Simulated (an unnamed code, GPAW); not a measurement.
## Geometry or basis: what sets the conductance of furan-2,5-dithiol between two Ir chains

How well does furan-2,5-dithiol between two Ir chains conduct once its atoms have relaxed, and how much do cheaper levels lose?

Method: unnamed-code plane waves; relaxation of the junction with the lead ends held, in the first sound run; inputs show where later runs differ, in GPAW 26.7.0 and the unnamed code.

### Step 1. Starting point

The cell holds 25 atoms: 16 Ir, 2 S, 4 C, 1 O and 2 H. Cell: a = 14.120 Å, b = 9.000 Å, c = 42.643 Å, α = 90.0°, β = 90.0°, γ = 90.0°. Regions: left lead, 8 atoms (8 Ir); channel, 9 atoms (2 S, 4 C, 1 O and 2 H); right lead, 8 atoms (8 Ir). Vacuum lies along a and b. The structure is stacked along c, and the current runs across the ab planes.

### Step 2. Relaxation

Transmission follows bond lengths closely, so the atoms between the held lead ends are relaxed first, from a slightly shaken start that lets symmetry break.

File input.yaml:

```yaml
crystal:
  lattice:
    - [14.1198444661, 0.0, 0.0]
    - [0.0, 9.0, 0.0]
    - [0.0, 0.0, 42.6432837293]
  atoms:
    - { symbol: Ir, position: [0.5, 0.5, 0.0269679044] }
    - { symbol: Ir, position: [0.5, 0.5, 0.0809037133] }
    - { symbol: Ir, position: [0.5, 0.5, 0.1348395221] }
    - { symbol: Ir, position: [0.5, 0.5, 0.188775331] }
    - { symbol: Ir, position: [0.5, 0.5, 0.2427111398] }
    - { symbol: Ir, position: [0.5, 0.5, 0.2966469487] }
    - { symbol: Ir, position: [0.5007522172, 0.4999834488, 0.3502087727] }
    - { symbol: Ir, position: [0.4951630491, 0.5000623846, 0.4051709801] }
    - { symbol: S, position: [0.3553323212, 0.4982107051, 0.4344083863] }
    - { symbol: C, position: [0.3762622647, 0.4992374872, 0.4729858974] }
    - { symbol: O, position: [0.4630393265, 0.4991492618, 0.4857065953] }
    - { symbol: H, position: [0.2327643065, 0.503964406, 0.4937209675] }
    - { symbol: C, position: [0.305289245, 0.4981685324, 0.4969360823] }
    - { symbol: C, position: [0.4527446713, 0.4987037961, 0.5179591708] }
    - { symbol: C, position: [0.3580231604, 0.5000445553, 0.5240479666] }
    - { symbol: S, position: [0.5483929508, 0.4976817359, 0.542082386] }
    - { symbol: H, position: [0.3274209654, 0.5051984366, 0.5490396576] }
    - { symbol: Ir, position: [0.5005462595, 0.5003998756, 0.5958279993] }
    - { symbol: Ir, position: [0.5019631485, 0.4981636586, 0.6505207225] }
    - { symbol: Ir, position: [0.5, 0.5, 0.7033530513] }
    - { symbol: Ir, position: [0.5, 0.5, 0.7572888602] }
    - { symbol: Ir, position: [0.5, 0.5, 0.811224669] }
    - { symbol: Ir, position: [0.5, 0.5, 0.8651604779] }
    - { symbol: Ir, position: [0.5, 0.5, 0.9190962867] }
    - { symbol: Ir, position: [0.5, 0.5, 0.9730320956] }
kpoints:
  mp_grid: { grid: [1, 1, 2] }
hamiltonian:
  xc: pbe
scf:
  occupations: { method: fermi_dirac, width: 0.1 }
relax:
  f_tol: 0.03
  max_steps: 80
  constraints: [{ sites: [0, 1, 2, 3, 4, 5, 19, 20, 21, 22, 23, 24] }]
```

Launch:

```bash
$ dft run input.yaml --threads 4 --pin off --max-ram 8192MiB --backend cpu --events-out ev --progress --plain --runs-dir out
```

Numbers of over 12 decimals in the logs are rounded to 6 here.

The log of the run:

```text
Engine: dft, aarch64-unknown-linux-gnu
Pseudopotentials: kind: paw
Pseudopotential: Ir, paw, valence charge 17, recommended cutoff 420 eV (normal), Ir.paw
Pseudopotential: S, paw, valence charge 6, recommended cutoff 420 eV (normal), S.paw
Pseudopotential: C, paw, valence charge 4, recommended cutoff 420 eV (normal), C.paw
Pseudopotential: O, paw, valence charge 6, recommended cutoff 420 eV (normal), O.paw
Pseudopotential: H, paw, valence charge 1, recommended cutoff 420 eV (normal), H.paw
Functional definition: PBE
  parameter kappa = 0.804
  parameter beta = 0.066725
  exchange = pbe_x(kappa = kappa, mu = beta*pi^2/3)
  correlation = pbe_c(beta = beta)
Crystal: 25 atoms, lattice volume = 5419.049 Å³
Basis set: ecut = 420 eV, 105863 PW (Γ), exchange–correlation on 192×128×576 points (8 copies of the dense FFT grid, shifted against one another)
Bands: 185, of which v1, the nominal top of the filled ones, is band 154 counted from 1 (153 counted from 0)
Symmetry: 1 space group operations
Space group: P1 (ITA 1), of the structure as read, at distance tolerance 1.8e-4 Å
k-points: 2
Non-local potential: Ir, projectors of the file, l = 0: 3, l = 1: 2, l = 2: 2, l = 3: 1
Non-local potential: S, projectors of the file, l = 0: 2, l = 1: 2, l = 2: 2
Non-local potential: C, projectors of the file, l = 0: 2, l = 1: 2, l = 2: 1
Non-local potential: O, projectors of the file, l = 0: 2, l = 1: 2, l = 2: 1
Non-local potential: H, projectors of the file, l = 0: 2, l = 1: 1
PAW form: soft (Blöchl's): semilocal exchange-correlation on the pseudo side does not see the compensation charge
PAW one-centre angular grid: Ir, 590 points (default); XC on 64 Gauss nodes
PAW one-centre angular grid: S, 110 points (default); XC on 64 Gauss nodes
PAW one-centre angular grid: C, 110 points (default); XC on 64 Gauss nodes
PAW one-centre angular grid: O, 110 points (default); XC on 64 Gauss nodes
PAW one-centre angular grid: H, 110 points (default); XC on 64 Gauss nodes
Initial density: superposition of atomic densities (neutral atoms: chi_scale 0, normalization atom), corrected by the library's trained network
Initial wavefunctions: pseudopotential atomic-orbital guess
Functional: x = pbe(κ = 0.804, μ = 0.219515), c = pbe(β = 0.066725)
SCF iter   1: F=—  HF=-194309.702489 eV  |F-HF|=—  |Δ(HF+E_count)|=         —  Δρ=9.21e-3  dr2=3.78e1  ethr=1.77e-3  ⟨swp⟩=7.5  Hψ=1481  notcnv=0  defer=5
preconditioner: auto → LDOS  [metal: Δε(μ)=0.029 eV  Ē_g=4.765 eV  σ=0.100 eV  W_gap=0.07  n_scr=464 (ndim 8)  ℏωp=6.7 eV  f_vac=0.821  D(μ)=55.01/eV (n_scr^D=218)  β→1.0]
SCF iter   2: F=—  HF=-194309.244602 eV  |F-HF|=—  |Δ(HF+E_count)|=   4.58e-1  Δρ=3.34e-3  dr2=8.03e-1  ethr=1.77e-3  ⟨swp⟩=3.0  Hψ=460  notcnv=0  defer=10
SCF iter   3: F=—  HF=-194309.245235 eV  |F-HF|=—  |Δ(HF+E_count)|=   6.33e-4  Δρ=2.49e-3  dr2=5.24e-1  ethr=2.61e-4  ⟨swp⟩=3.0  Hψ=664  notcnv=0  defer=10
SCF iter   4: F=—  HF=-194309.189733 eV  |F-HF|=—  |Δ(HF+E_count)|=   5.55e-2  Δρ=6.27e-4  dr2=4.62e-2  ethr=1.70e-4  ⟨swp⟩=2.0  Hψ=426  notcnv=0  defer=10
SCF iter   5: F=—  HF=-194309.190724 eV  |F-HF|=—  |Δ(HF+E_count)|=   9.91e-4  Δρ=4.16e-4  dr2=1.85e-2  ethr=1.50e-5  ⟨swp⟩=2.0  Hψ=384  notcnv=0  defer=10
SCF iter   6: F=—  HF=-194309.191448 eV  |F-HF|=—  |Δ(HF+E_count)|=   7.25e-4  Δρ=1.84e-4  dr2=4.53e-3  ethr=6.02e-6  ⟨swp⟩=2.0  Hψ=372  notcnv=0  defer=10
SCF iter   7: F=—  HF=-194309.191541 eV  |F-HF|=—  |Δ(HF+E_count)|=   9.26e-5  Δρ=9.42e-5  dr2=9.16e-4  ethr=1.47e-6  ⟨swp⟩=2.0  Hψ=379  notcnv=0  defer=10
SCF iter   8: F=—  HF=-194309.191568 eV  |F-HF|=—  |Δ(HF+E_count)|=   2.66e-5  Δρ=4.01e-5  dr2=1.81e-4  ethr=2.97e-7  ⟨swp⟩=2.0  Hψ=452  notcnv=0  defer=10
SCF iter   9: F=—  HF=-194309.191593 eV  |F-HF|=—  |Δ(HF+E_count)|=   2.50e-5  Δρ=1.81e-5  dr2=3.65e-5  ethr=5.88e-8  ⟨swp⟩=2.0  Hψ=511  notcnv=0  defer=10
SCF iter  10: F=-194309.191608 eV  HF=-194309.191610 eV  |F-HF|=2.24e-6  |Δ(HF+E_count)|=   1.77e-5  Δρ=9.19e-6  dr2=9.42e-6  ethr=7.31e-9  ⟨swp⟩=4.0  Hψ=1037  notcnv=0
SCF 1 converged in 10 iterations: F = -194309.191608 eV  dr2 = 9.42e-6
  greatest PAW one-centre occupation: 1.000 electrons in one spin orbital (limit 2), on the Ir atom at site 19 (counted from 0), in its partial waves of l = 1
relax step   1: F+E_penalty+E_count = -194309.19160810 eV  Δ(F+E_penalty+E_count) = +0.000e0 eV  max|allowed force component| = 3.362e0 eV/Å  Δτ_max = 0.0000 Å  (10 SCF iters, dr2 threshold 2.25e-5 eV, accepted)
Initial density: handed on by an earlier stage of this run
Initial wavefunctions: those handed on with the density
iter 1 solved again at ethr=3.49e-4 eV; its pass at ethr=3.10e-3 eV (dr2=1.08e0 eV) is discarded
SCF iter   1: F=—  HF=-194309.872325 eV  |F-HF|=—  |Δ(HF+E_count)|=         —  Δρ=4.66e-3  dr2=7.96e-1  ethr=3.49e-4  ⟨swp⟩=1.0  Hψ=1383  notcnv=0  defer=7
preconditioner: auto → LDOS  [metal: Δε(μ)=0.045 eV  Ē_g=4.521 eV  σ=0.100 eV  W_gap=0.11  n_scr=464 (ndim 8)  ℏωp=6.7 eV  f_vac=0.825  D(μ)=52.82/eV (n_scr^D=204)  β→1.0]
SCF iter   2: F=—  HF=-194309.808783 eV  |F-HF|=—  |Δ(HF+E_count)|=   6.35e-2  Δρ=1.82e-3  dr2=1.65e-1  ethr=2.58e-4  ⟨swp⟩=2.0  Hψ=601  notcnv=0  defer=7
SCF iter   3: F=—  HF=-194309.779634 eV  |F-HF|=—  |Δ(HF+E_count)|=   2.91e-2  Δρ=8.93e-4  dr2=5.81e-2  ethr=5.37e-5  ⟨swp⟩=2.0  Hψ=651  notcnv=0  defer=7
SCF iter   4: F=—  HF=-194309.772053 eV  |F-HF|=—  |Δ(HF+E_count)|=   7.58e-3  Δρ=2.76e-4  dr2=6.55e-3  ethr=1.89e-5  ⟨swp⟩=2.0  Hψ=426  notcnv=0  defer=7
SCF iter   5: F=—  HF=-194309.771621 eV  |F-HF|=—  |Δ(HF+E_count)|=   4.32e-4  Δρ=9.16e-5  dr2=9.28e-4  ethr=2.13e-6  ⟨swp⟩=2.0  Hψ=428  notcnv=0  defer=7
SCF iter   6: F=—  HF=-194309.771689 eV  |F-HF|=—  |Δ(HF+E_count)|=   6.73e-5  Δρ=4.16e-5  dr2=2.44e-4  ethr=3.01e-7  ⟨swp⟩=2.0  Hψ=474  notcnv=0  defer=7
SCF iter   7: F=-194309.771690 eV  HF=-194309.771713 eV  |F-HF|=2.33e-5  |Δ(HF+E_count)|=   2.47e-5  Δρ=1.83e-5  dr2=3.99e-5  ethr=3.25e-8  ⟨swp⟩=3.0  Hψ=1212  notcnv=0
SCF 2 converged in 7 iterations: F = -194309.771690 eV  dr2 = 3.99e-5
  greatest PAW one-centre occupation: 1.000 electrons in one spin orbital (limit 2), on the Ir atom at site 7 (counted from 0), in its partial waves of l = 1
relax step   2: F+E_penalty+E_count = -194309.77168995 eV  Δ(F+E_penalty+E_count) = -5.801e-1 eV  max|allowed force component| = 1.241e0 eV/Å  Δτ_max = 0.1917 Å  (7 SCF iters, dr2 threshold 1.00e-4 eV, accepted)
SCF iter   1: F=—  HF=-194310.250734 eV  |F-HF|=—  |Δ(HF+E_count)|=         —  Δρ=3.78e-3  dr2=4.01e-1  ethr=1.94e-3  ⟨swp⟩=4.0  Hψ=776  notcnv=0  defer=10
[...]
SCF 3 converged in 7 iterations: F = -194310.173850 eV  dr2 = 5.08e-5
relax step   3: F+E_penalty+E_count = -194310.17385013 eV  Δ(F+E_penalty+E_count) = -4.022e-1 eV  max|allowed force component| = 7.735e-1 eV/Å  Δτ_max = 0.1954 Å  (7 SCF iters, dr2 threshold 9.62e-5 eV, accepted)
[... from here on, the SCF cycles and remarks between the steps are left out ...]
relax step   4: F+E_penalty+E_count = -194310.53610207 eV  Δ(F+E_penalty+E_count) = -3.623e-1 eV  max|allowed force component| = 6.383e-1 eV/Å  Δτ_max = 0.1948 Å  (7 SCF iters, dr2 threshold 8.15e-5 eV, accepted)
relax step   5: F+E_penalty+E_count = -194310.82231714 eV  Δ(F+E_penalty+E_count) = -2.862e-1 eV  max|allowed force component| = 4.665e-1 eV/Å  Δτ_max = 0.1964 Å  (7 SCF iters, dr2 threshold 1.00e-4 eV, accepted)
relax step   6: F+E_penalty+E_count = -194311.04437464 eV  Δ(F+E_penalty+E_count) = -2.221e-1 eV  max|allowed force component| = 4.498e-1 eV/Å  Δτ_max = 0.1952 Å  (7 SCF iters, dr2 threshold 1.00e-4 eV, accepted)
relax step   7: F+E_penalty+E_count = -194311.21074878 eV  Δ(F+E_penalty+E_count) = -1.664e-1 eV  max|allowed force component| = 2.807e-1 eV/Å  Δτ_max = 0.2000 Å  (8 SCF iters, dr2 threshold 1.00e-4 eV, accepted)
relax step   8: F+E_penalty+E_count = -194311.23863795 eV  Δ(F+E_penalty+E_count) = -2.789e-2 eV  max|allowed force component| = 4.397e-1 eV/Å  Δτ_max = 0.2000 Å  (8 SCF iters, dr2 threshold 3.07e-5 eV, accepted)
relax step   9: F+E_penalty+E_count = -194311.27591605 eV  Δ(F+E_penalty+E_count) = -3.728e-2 eV  max|allowed force component| = 1.434e-1 eV/Å  Δτ_max = 0.0791 Å  (6 SCF iters, dr2 threshold 7.53e-5 eV, accepted)
relax step  10: F+E_penalty+E_count = -194311.28024615 eV  Δ(F+E_penalty+E_count) = -4.330e-3 eV  max|allowed force component| = 1.341e-1 eV/Å  Δτ_max = 0.0619 Å  (8 SCF iters, dr2 threshold 2.19e-6 eV, accepted)
relax step  11: F+E_penalty+E_count = -194311.28241524 eV  Δ(F+E_penalty+E_count) = -2.169e-3 eV  max|allowed force component| = 5.101e-2 eV/Å  Δτ_max = 0.0293 Å  (7 SCF iters, dr2 threshold 1.91e-6 eV, accepted)
relax step  12: F+E_penalty+E_count = -194311.28335304 eV  Δ(F+E_penalty+E_count) = -9.378e-4 eV  max|allowed force component| = 2.384e-2 eV/Å  Δτ_max = 0.0373 Å  (9 SCF iters, accepted)
SCF iter   1: F=—  HF=-194311.291706 eV  |F-HF|=—  |Δ(HF+E_count)|=         —  Δρ=1.43e-3  dr2=7.51e-2  ethr=2.41e-4  ⟨swp⟩=3.5  Hψ=924  notcnv=0  defer=5
SCF iter   2: F=—  HF=-194311.285440 eV  |F-HF|=—  |Δ(HF+E_count)|=   6.27e-3  Δρ=5.88e-4  dr2=1.79e-2  ethr=2.44e-5  ⟨swp⟩=3.0  Hψ=631  notcnv=0  defer=5
SCF iter   3: F=—  HF=-194311.282715 eV  |F-HF|=—  |Δ(HF+E_count)|=   2.72e-3  Δρ=2.91e-4  dr2=7.31e-3  ethr=5.81e-6  ⟨swp⟩=3.0  Hψ=574  notcnv=0  defer=5
SCF iter   4: F=—  HF=-194311.282074 eV  |F-HF|=—  |Δ(HF+E_count)|=   6.41e-4  Δρ=1.09e-4  dr2=1.42e-3  ethr=2.37e-6  ⟨swp⟩=2.0  Hψ=436  notcnv=0  defer=5
SCF iter   5: F=—  HF=-194311.282039 eV  |F-HF|=—  |Δ(HF+E_count)|=   3.50e-5  Δρ=5.26e-5  dr2=3.26e-4  ethr=4.60e-7  ⟨swp⟩=2.0  Hψ=458  notcnv=0  defer=5
SCF iter   6: F=—  HF=-194311.282075 eV  |F-HF|=—  |Δ(HF+E_count)|=   3.57e-5  Δρ=1.43e-5  dr2=2.31e-5  ethr=1.06e-7  ⟨swp⟩=2.0  Hψ=418  notcnv=0  defer=5
SCF iter   7: F=—  HF=-194311.283764 eV  |F-HF|=—  |Δ(HF+E_count)|=   1.69e-3  Δρ=4.34e-6  dr2=1.93e-6  ethr=7.49e-9  ⟨swp⟩=2.0  Hψ=528  notcnv=0  defer=5
SCF iter   8: F=—  HF=-194311.283766 eV  |F-HF|=—  |Δ(HF+E_count)|=   2.04e-6  Δρ=1.98e-6  dr2=5.25e-7  ethr=6.26e-10  ⟨swp⟩=2.0  Hψ=528  notcnv=0  defer=5
SCF iter   9: F=-194311.283767 eV  HF=-194311.283766 eV  |F-HF|=1.56e-7  |Δ(HF+E_count)|=   9.15e-7  Δρ=8.29e-7  dr2=6.76e-8  ethr=3.25e-11  ⟨swp⟩=3.0  Hψ=1250  notcnv=0
SCF 13 converged in 9 iterations: F = -194311.283767 eV  dr2 = 6.76e-8
relax step  13: F+E_penalty+E_count = -194311.28376663 eV  Δ(F+E_penalty+E_count) = -4.136e-4 eV  max|allowed force component| = 2.393e-2 eV/Å  Δτ_max = 0.0382 Å  (9 SCF iters, accepted)
SCF converged after 9 iterations
Free energy (F): -194311.283767 eV
Harris-Foulkes:  -194311.283766 eV  (|F-HF|=1.56e-7)
Internal energy: -194309.746750 eV  (E = F + TS)
E sigma→0 (E₀):  -194310.515258 eV
Entropy (-TS):   -1.537017 eV (-61.481 meV/atom)
Fermi energy:    -4.029704 eV
--- Per-component energies (eV) ---
  E_band       = -9410.816299
  E_kinetic    = 10676.413674
  E_local      = -108685.744777  (includes V_loc(G=0)·N_el)
  E_nonlocal   = 1442.685964
  E_hartree    = 48094.075056
  E_xc         = -4688.415677
  E_vxc        = -5223.136189  (∫ρ·V_xc dr)
  E_paw        = -149347.521556  (= ΣΔE_a)
  E_vpaw       = -3809.185970  (= ΣTr[D̂ρ^β])
  E_aug_tail   = 0.000858  (compensation charges beyond the density's cutoff)
  E_ewald      = 8198.759709
  E_smearing   = -1.537017  (= −TS)
  E_closure    = -0.000000  (closes the sum)
  Σ components = -194311.283767   (vs F -194311.283767, Δ=0.00e0)
--- Forces (eV/Å), atoms counted from 1 ---
  atom   1  Ir    -0.00743552     0.00033859     0.00339945
  atom   2  Ir    -0.04150384     0.00092145    -0.03662238
  atom   3  Ir     0.04930522    -0.00109167    -0.06024119
  atom   4  Ir    -0.04972843     0.00080772     0.15908874
  atom   5  Ir    -0.40563602     0.00145027     0.06987597
  atom   6  Ir     0.52385582    -0.00339016     0.37224456
  atom   7  Ir    -0.01539927     0.00076425    -0.00571096
  atom   8  Ir     0.01195524    -0.00019917     0.01280178
  atom   9  S     -0.00352832     0.00125395    -0.00627446
  atom  10  C      0.00688781    -0.00247856    -0.02393433
  atom  11  O      0.00267700     0.00249215    -0.00810506
  atom  12  H      0.02231546    -0.00052909     0.00071396
  atom  13  C     -0.02100671    -0.00257585     0.01878820
  atom  14  C     -0.00395390    -0.00411770    -0.01476836
  atom  15  C     -0.00381365     0.00359346    -0.00992289
  atom  16  S      0.01195367    -0.00169540     0.02231841
  atom  17  H     -0.00619465     0.00164025     0.01199613
  atom  18  Ir     0.00012053     0.00135550     0.01053779
  atom  19  Ir    -0.00397637     0.00130405    -0.00541274
  atom  20  Ir    -0.51440919     0.01201809    -0.33691757
  atom  21  Ir     0.40085514    -0.01131161    -0.12912978
  atom  22  Ir     0.04353019    -0.00070384    -0.14287680
  atom  23  Ir    -0.04433041     0.00037232     0.07263614
  atom  24  Ir     0.03926898    -0.00035756     0.02841248
  atom  25  Ir     0.00816675     0.00013549    -0.00289215
  max |Σ_I F_I| component: 2.45e-5 eV/Å
--- Relaxed structure (13 steps of the walk, 13 accepted, 0 SCFs on fresh bases) ---
  F+E_penalty+E_count = -194311.28376663 eV   max|allowed force component| = 2.393e-2 eV/Å
  atoms:
    - { symbol: Ir, position: [0.5, 0.5, 0.026968] }
    - { symbol: Ir, position: [0.5, 0.5, 0.080904] }
    - { symbol: Ir, position: [0.5, 0.5, 0.134840] }
    - { symbol: Ir, position: [0.5, 0.5, 0.188775] }
    - { symbol: Ir, position: [0.5, 0.5, 0.242711] }
    - { symbol: Ir, position: [0.5, 0.5, 0.296647] }
    - { symbol: Ir, position: [0.420361, 0.500609, 0.343975] }
    - { symbol: Ir, position: [0.481006, 0.499813, 0.393967] }
    - { symbol: S, position: [0.398047, 0.500970, 0.437396] }
    - { symbol: C, position: [0.417172, 0.500770, 0.477901] }
    - { symbol: O, position: [0.497962, 0.499381, 0.496273] }
    - { symbol: H, position: [0.264539, 0.503166, 0.489587] }
    - { symbol: C, position: [0.337354, 0.501979, 0.497746] }
    - { symbol: C, position: [0.468549, 0.499743, 0.527708] }
    - { symbol: C, position: [0.369422, 0.501263, 0.528528] }
    - { symbol: S, position: [0.553315, 0.498230, 0.557168] }
    - { symbol: H, position: [0.327307, 0.501728, 0.549800] }
    - { symbol: Ir, position: [0.503854, 0.499211, 0.606967] }
    - { symbol: Ir, position: [0.575663, 0.496744, 0.655229] }
    - { symbol: Ir, position: [0.5, 0.5, 0.703353] }
    - { symbol: Ir, position: [0.5, 0.5, 0.757289] }
    - { symbol: Ir, position: [0.5, 0.5, 0.811225] }
    - { symbol: Ir, position: [0.5, 0.5, 0.865160] }
    - { symbol: Ir, position: [0.5, 0.5, 0.919096] }
    - { symbol: Ir, position: [0.5, 0.5, 0.973032] }
```

Elapsed: 13 min, on 4 threads of Arm Neoverse N1, shared host; peak memory 5.8 GiB; 50 min of CPU time.

This run has no spin polarisation, although Ir can carry a moment.

Step by step:

```csv
step,energy less that of the first step (eV),largest force component (eV/Å)
1,0.0000,3.3623
2,-0.5801,1.2409
3,-0.9822,0.7735
4,-1.3445,0.6383
5,-1.6307,0.4665
6,-1.8528,0.4498
7,-2.0191,0.2807
8,-2.0470,0.4397
9,-2.0843,0.1434
10,-2.0886,0.1341
11,-2.0908,0.0510
12,-2.0917,0.0238
13,-2.0922,0.0239
```

The atoms that moved most (Å):

```csv
atom,dx,dy,dz,length
Ir7,-1.135,0.006,-0.266,1.166
Ir19,1.041,-0.013,0.201,1.060
O11,0.493,0.002,0.451,0.668
S16,0.069,0.005,0.643,0.647
S9,0.603,0.025,0.127,0.617
C10,0.578,0.014,0.210,0.615
Ir8,-0.200,-0.002,-0.478,0.518
H12,0.449,-0.007,-0.176,0.482
```

Numbers from this step:

| Item | Value |
| --- | --- |
| free energy | -194311.2838 eV |
| smearing term TS | 1.537 eV |
| symmetry operations | 1 |

The relaxation lowered the energy of the cell by 2.09 eV.

[end of part 1 of 4]

[Logs are printed without paths, hosts, clocks, repeated set-up lines and the standing remarks that a program may print on its own settings, such as how far it seeks lower states.]

[Hosts, paths, dates, database ids (printed as entryN), source tags and the programs' standing remarks are cut or masked in the printed files.]
